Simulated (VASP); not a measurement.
# HfO2 (Fm-3m) in VASP: further runs

One crystal, HfO2, is run at these levels: PBE, PBEsol, LDA, HSE06; tasks: single point.

Program: VASP 6.6.1. These are calculated values, not measurements. Logs are shortened: lines on timing, memory, paths and dates and some standing lists are left out, and cuts for length are marked.

## 1. The structure

It takes space group Fm-3m (No. 225, cubic). Conventional cell: a = 5.300 Å, b = 5.300 Å, c = 5.300 Å, α = 90.00°, β = 90.00°, γ = 90.00°. Around Hf (site symmetry m-3m) lie 8 O at 2.29 Å. Around O (site symmetry -43m) lie 4 Hf at 2.29 Å.

The cell was built by a generator and needn't be a form met in nature.

## 2. Single point, PBE

The input, INCAR:

```
SYSTEM = HfO2
PREC = Accurate
ENCUT = 700
EDIFF = 1E-7
ISMEAR = 0
SIGMA = 0.05
LREAL = .FALSE.
LASPH = .TRUE.
NELM = 80
ALGO = Normal
ISIF = 2
LWAVE = .FALSE.
LCHARG = .FALSE.
GGA = PE
```

The input, KPOINTS:

```
regular mesh
0
G
  6 6 6
  0 0 0
```

The input, POSCAR:

```
HfO2
1.0
    0.0000000000      2.6500000000      2.6500000000
    2.6500000000      0.0000000000      2.6500000000
    2.6500000000      2.6500000000      0.0000000000
Hf O
1 2
Direct
    0.0000000000      0.0000000000      0.0000000000
    0.2500000000      0.2500000000      0.2500000000
    0.7500000000      0.7500000000      0.7500000000
```

Potentials or basis: VASP PAW PBE potentials, release 64 (Hf_pv, O).

On the command line:

```console
$ cat potpaw_PBE.64/Hf_pv/POTCAR potpaw_PBE.64/O/POTCAR > POTCAR
$ mpirun -np 1 vasp_std > vasp.out
```

OUTCAR:

```text
SYSTEM = HfO2
   PREC = Accurate
   ENCUT = 700
   EDIFF = 1E-7
   ISMEAR = 0
   LREAL = .FALSE.
   LASPH = .TRUE.
   NELM = 80
   ISIF = 2
   GGA = PE

 ion  position               nearest neighbor table
   1  0.000  0.000  0.000-   3 2.29   3 2.29   3 2.29   2 2.29   3 2.29   2 2.29   2 2.29   2 2.29

   2  0.250  0.250  0.250-   1 2.29   1 2.29   1 2.29   1 2.29
   3  0.750  0.750  0.750-   1 2.29   1 2.29   1 2.29   1 2.29

  LATTYP: Found a face centered cubic cell.
 ALAT       =     5.3000000000

  Lattice vectors:

 A1 = (   0.0000000000,   2.6500000000,   2.6500000000)
 A2 = (   2.6500000000,   0.0000000000,   2.6500000000)
 A3 = (   2.6500000000,   2.6500000000,   0.0000000000)

Analysis of symmetry for initial positions (statically):
=====================================================================
 Subroutine PRICEL returns:
 Original cell was already a primitive cell.

 Routine SETGRP: Setting up the symmetry group for a
 face centered cubic supercell.

 Subroutine GETGRP returns: Found 48 space group operations
 (whereof 48 operations were pure point group operations)
 out of a pool of 48 trial point group operations.

The static configuration has the point symmetry O_h .

Analysis of symmetry for dynamics (positions and initial velocities):
=====================================================================
 Subroutine PRICEL returns:
 Original cell was already a primitive cell.

 Routine SETGRP: Setting up the symmetry group for a
 face centered cubic supercell.

 Subroutine GETGRP returns: Found 48 space group operations
 (whereof 48 operations were pure point group operations)
 out of a pool of 48 trial point group operations.

The dynamic configuration has the point symmetry O_h .

 Subroutine INISYM returns: Found 48 space group operations
 (whereof 48 operations are pure point group operations),
 and found     1 'primitive' translations

----------------------------------------------------------------------------------------

                                     Primitive cell

  volume of cell :      37.2192

  direct lattice vectors                    reciprocal lattice vectors
     0.000000000  2.650000000  2.650000000    -0.188679245  0.188679245  0.188679245
     2.650000000  0.000000000  2.650000000     0.188679245 -0.188679245  0.188679245
     2.650000000  2.650000000  0.000000000     0.188679245  0.188679245 -0.188679245

  length of vectors
     3.747665940  3.747665940  3.747665940     0.326802039  0.326802039  0.326802039

  position of ions in fractional coordinates (direct lattice)
     0.000000000  0.000000000  0.000000000
     0.250000000  0.250000000  0.250000000
[... 86 lines left out ...]
   EFERMI_NEDOS =   21; number of points for ismear=-14 and -15
   IALGO  =     38    algorithm
   IMIX   =      4    mixing-type and parameters
     AMIX     =   0.40;   BMIX     =  1.00
     AMIX_MAG =   1.60;   BMIX_MAG =  1.00
  volume/ion in A,a.u.               =      12.41        83.72
  Fermi-wavevector in a.u.,A,eV,Ry     =   1.373915  2.596323 25.682933  1.887642
  Thomas-Fermi vector in A             =   2.499389
   LORBIT       =      0    0 simple, 1 ext, 2 COOP (PROOUT), +10 PAW based schemes
   GGA     = PE    functional components
   LHFCALC =     F    Hartree Fock is set to
   AEXX    =    0.0000 exact exchange contribution
   IVDW    =     0    specifies the selected vdW correction
   LEPSILON=     F    determine dielectric tensor
   LRPA    =     F    only Hartree local field effects (RPA)
 non-spin polarized calculation
 Gauss-broadening in eV      SIGMA  =   0.05
  energy-cutoff  :      700.00
  volume of cell :       37.22
 maximum number of plane-waves:      1588
   NGX = 17   NGY = 17   NGZ = 17

 number of electron      22.0000003 magnetization

 Free energy of the ion-electron system (eV)
  ---------------------------------------------------
  ext. energy  EPLUGINS =         0.00000000
  ---------------------------------------------------
  free energy    TOTEN  =       -29.86242688 eV

  energy without entropy =      -29.86242688  energy(sigma->0) =      -29.86242688

 E-fermi :   3.4735     XC(G=0): -11.1425

 val. band max:        3.1953078466   @ k =   0.5000   0.5000   0.0000
 cond. band min:       6.6317751038   @ k =   0.5000   0.5000   0.0000
 fundamental gap:      3.4364672572
 Fermi energy:         3.4735218618

 k-point     1 :       0.0000    0.0000    0.0000
  band No.  band energies     occupation
      1     -27.1211      2.00000
      2     -27.1211      2.00000
      3     -27.1211      2.00000
      4     -14.7494      2.00000
      5     -12.3436      2.00000
      6      -1.3842      2.00000
      7      -1.3842      2.00000
      8      -1.3842      2.00000
      9       2.6505      2.00000
     10       2.6505      2.00000
     11       2.6505      2.00000
     12       6.7284      0.00000
     13       6.7284      0.00000
     14       7.9859      0.00000
[... 257 lines left out ...]
      2     -27.2315      2.00000
      3     -27.1885      2.00000
      4     -13.2770      2.00000
      5     -13.2333      2.00000
      6      -1.9580      2.00000
      7      -0.7108      2.00000
      8       0.4777      2.00000
      9       1.3840      2.00000
     10       1.9579      2.00000
     11       3.0709      2.00000
     12       7.1953      0.00000
     13       7.8798      0.00000
     14       8.8815      0.00000
     15       9.5563      0.00000

------------------------ aborting loop because EDIFF is reached ----------------------------------------

  FORCE on cell =-STRESS in cart. coord.  units (eV):
  Direction    XX          YY          ZZ          XY          YZ          ZX
  --------------------------------------------------------------------------------------
  -------------------------------------------------------------------------------------
  Total       -5.8786355     -5.8786355     -5.8786355      0.0000000      0.0000000     -0.0000000
  in kB     -253.0576677   -253.0576677   -253.0576677      0.0000000      0.0000000     -0.0000000
  external PRESSURE =    -253.0576677 kB  Pullay stress =       0.0000000 kB

 VOLUME and BASIS-vectors are now :
 -----------------------------------------------------------------------------
  energy-cutoff  :      700.00
  volume of cell :       37.22
      direct lattice vectors                 reciprocal lattice vectors
     0.000000000  2.650000000  2.650000000    -0.188679245  0.188679245  0.188679245
     2.650000000  0.000000000  2.650000000     0.188679245 -0.188679245  0.188679245
     2.650000000  2.650000000  0.000000000     0.188679245  0.188679245 -0.188679245

 POSITION                                       TOTAL-FORCE (eV/Angst)
 -----------------------------------------------------------------------------------
      0.00000      0.00000      0.00000         0.000000      0.000000      0.000000
      1.32500      1.32500      1.32500        -0.000000     -0.000000     -0.000000
      3.97500      3.97500      3.97500         0.000000     -0.000000      0.000000
 -----------------------------------------------------------------------------------
    total drift:                                0.000000     -0.000000      0.000000

  FREE ENERGIE OF THE ION-ELECTRON SYSTEM (eV)
  ---------------------------------------------------
  free  energy   TOTEN  =       -29.8624268796 eV

  energy  without entropy=      -29.8624268796  energy(sigma->0) =      -29.86242688
```

stdout:

```text
POSCAR found type information on POSCAR HfO
 POSCAR found :  2 types and       3 ions
 scaLAPACK will be used
 LDA part: xc-table for (Slater+PW92), standard interpolation
 POSCAR, INCAR and KPOINTS ok, starting setup
 FFT: planning ... GRIDC
 FFT: planning ... GRID_SOFT
 FFT: planning ... GRID
 WAVECAR not read
 entering main loop
```

Run time: 7.1 s. Hardware: 1 thread of Intel Xeon 6975P-C (Granite Rapids), shared host; peak memory 0.18 GiB.

What came out:

| Quantity | Value |
| --- | --- |
| Free energy | -29.8624 eV |
| Pressure | -25.3 GPa |
| Band gap on the k mesh | 3.44 eV, direct |

Caveat: so large a pressure means that the cell lies far from this level's equilibrium, or that cutoff or potentials fall short; spin-orbit coupling is left out, which moves the levels of the heavy elements. A k mesh can miss the band edges.

## 3. Single point, PBEsol

Changes to INCAR since step 2:

```diff
@@ -13,2 +13,2 @@
 LCHARG = .FALSE.
-GGA = PE
+GGA = PS
```

KPOINTS is that of step 2.

POSCAR is that of step 2.

Potentials or basis: VASP PAW PBE potentials, release 64 (Hf_pv, O).

On the command line:

```console
$ cat potpaw_PBE.64/Hf_pv/POTCAR potpaw_PBE.64/O/POTCAR > POTCAR
$ mpirun -np 1 vasp_std > vasp.out
```

Wall time 6.2 s (1 thread of Intel Xeon 6975P-C (Granite Rapids), shared host); peak memory 0.17 GiB.

The run converged. Its results:

* Free energy: -31.0248 eV
* Pressure: -31.5 GPa
* Band gap on the k mesh: 3.33 eV, direct

Levels at points of the mesh, in eV from the valence-band top:
| k point | band 7 | band 8 | band 9 | band 10 | band 11 | band 12 | band 13 | band 14 | band 15 |
| --- | --- | --- | --- | --- | --- | --- | --- | --- | --- |
| (0.00, 0.00, 0.00) | -4.63 | -4.63 | -0.55 | -0.55 | -0.55 | 3.45 | 3.45 | 4.62 | 8.84 |
| (0.50, 0.00, 0.00) | -3.71 | -2.89 | -2.48 | -1.69 | -1.69 | 4.03 | 4.03 | 5.77 | 8.00 |
| (0.50, 0.50, 0.00) | -3.18 | -3.18 | -1.34 | -1.34 | 0.00 | 3.33 | 4.74 | 5.46 | 7.00 |

Caveat: the pressure on the cell as given is tens of GPa; the PAW data sets were made with another functional, which shifts forces and pressure a little; spin-orbit coupling is left out, which moves the levels of the heavy elements. Expect the measured gap to be larger: semilocal functionals such as PBEsol lack the derivative discontinuity.

## 4. Single point, LDA

Changes to INCAR since step 3:

```diff
@@ -13,2 +13,2 @@
 LCHARG = .FALSE.
-GGA = PS
+GGA = CA
```

KPOINTS is that of step 3.

POSCAR is that of step 3.

Potentials or basis: VASP PAW LDA potentials, release 64 (Hf_pv, O).

On the command line:

```console
$ cat potpaw_LDA.64/Hf_pv/POTCAR potpaw_LDA.64/O/POTCAR > POTCAR
$ mpirun -np 1 vasp_std > vasp.out
```

Run time: 5.2 s. Hardware: 1 thread of Intel Xeon 6975P-C (Granite Rapids), shared host; peak memory 0.15 GiB.

The run converged. Its results:

```yaml
Free_energy: -32.2553 eV
Pressure: -36.4 GPa
Band_gap_on_the_k_mesh: 3.24 eV, direct
```

Levels at points of the mesh, in eV from the valence-band top:
```
           k point  band 7  band 8  band 9  band 10  band 11  band 12  band 13  band 14  band 15
(0.00, 0.00, 0.00)   -4.64   -4.64   -0.55    -0.55    -0.55     3.36     3.36     4.65     8.79
(0.50, 0.00, 0.00)   -3.73   -2.88   -2.47    -1.68    -1.68     3.94     3.94     5.75     7.95
(0.50, 0.50, 0.00)   -3.16   -3.16   -1.34    -1.34     0.00     3.24     4.64     5.45     6.95
```

Caveat: the pressure on the cell as given is tens of GPa; spin-orbit coupling is left out, which moves the levels of the heavy elements. A k mesh can miss the band edges.

## 5. Single point, HSE06

POSCAR is that of step 4.

The input, INCAR.step1:

```
SYSTEM = HfO2
PREC = Accurate
ENCUT = 700
EDIFF = 1E-5
ISMEAR = 0
SIGMA = 0.05
LREAL = .FALSE.
LASPH = .TRUE.
NELM = 80
ALGO = Normal
ISIF = 2
LWAVE = .TRUE.
LCHARG = .FALSE.
GGA = PE
```

The input, INCAR.step2:

```
SYSTEM = HfO2
PREC = Accurate
ENCUT = 700
EDIFF = 1E-7
ISMEAR = 0
SIGMA = 0.05
LREAL = .FALSE.
LASPH = .TRUE.
NELM = 80
ALGO = Normal
ISIF = 2
LWAVE = .FALSE.
LCHARG = .FALSE.
GGA = PE
LHFCALC = .TRUE.
HFSCREEN = 0.2
PRECFOCK = Fast
ISTART = 1
```

KPOINTS is that of step 4.

Potentials or basis: VASP PAW PBE potentials, release 64 (Hf_pv, O).

On the command line:

```console
$ cat potpaw_PBE.64/Hf_pv/POTCAR potpaw_PBE.64/O/POTCAR > POTCAR
$ cp INCAR.step1 INCAR
$ mpirun -np 1 vasp_std > vasp.out
$ cp INCAR.step2 INCAR
$ mpirun -np 1 vasp_std > vasp.out
```

It took 20 min on 1 thread of Intel Xeon 6975P-C (Granite Rapids), shared host; peak memory 0.29 GiB.

Results (log left out):

```yaml
Free_energy: -35.7382 eV
Pressure: -32.1 GPa
Band_gap_on_the_k_mesh: 4.94 eV, direct
```

Levels at points of the mesh, in eV from the valence-band top:
| k point | band 8 | band 9 | band 10 | band 11 | band 12 | band 13 | band 14 | band 15 |
| --- | --- | --- | --- | --- | --- | --- | --- | --- |
| (0.00, 0.00, 0.00) | -4.98 | -0.61 | -0.61 | -0.61 | 5.08 | 5.08 | 6.30 | 10.67 |
| (0.50, 0.00, 0.00) | -3.09 | -2.64 | -1.85 | -1.85 | 5.69 | 5.69 | 7.39 | 9.78 |
| (0.50, 0.50, 0.00) | -3.46 | -1.43 | -1.43 | 0.00 | 4.94 | 6.49 | 7.06 | 8.67 |

Caveat: the pressure on the cell as given is tens of GPa; the PAW data sets were made with another functional, which shifts forces and pressure a little; spin-orbit coupling is left out, which moves the levels of the heavy elements. A k mesh can miss the band edges.

## 6. Summary

| level | potentials or basis | grid for exact exchange (PRECFOCK) | screening parameter | gap on the mesh (eV) | pressure (GPa) |
| --- | --- | --- | --- | --- | --- |
| PBE | VASP PAW PBE potentials, release 64 (Hf_pv, O) | - | - | 3.44 | -25.3 |
| PBEsol | VASP PAW PBE potentials, release 64 (Hf_pv, O) | - | - | 3.33 | -31.5 |
| LDA | VASP PAW LDA potentials, release 64 (Hf_pv, O) | - | - | 3.24 | -36.4 |
| HSE06 | VASP PAW PBE potentials, release 64 (Hf_pv, O) | Fast | 0.2 1/A | 4.94 | -32.1 |

Alike in all rows: task single point; no spin polarisation; cell as given; k mesh 6 × 6 × 6; cutoff (eV) 700; smearing gaussian 0.05 eV.

Caveats: spin-orbit coupling is left out, which moves the levels of the heavy elements; the pressure on the cell as given is tens of GPa (some runs); the PAW data sets were made with another functional, which shifts forces and pressure a little (some runs); so large a pressure means that the cell lies far from this level's equilibrium, or that cutoff or potentials fall short (some runs).

Total energies depend on the potentials used, so only differences within one code and one set of settings carry meaning.
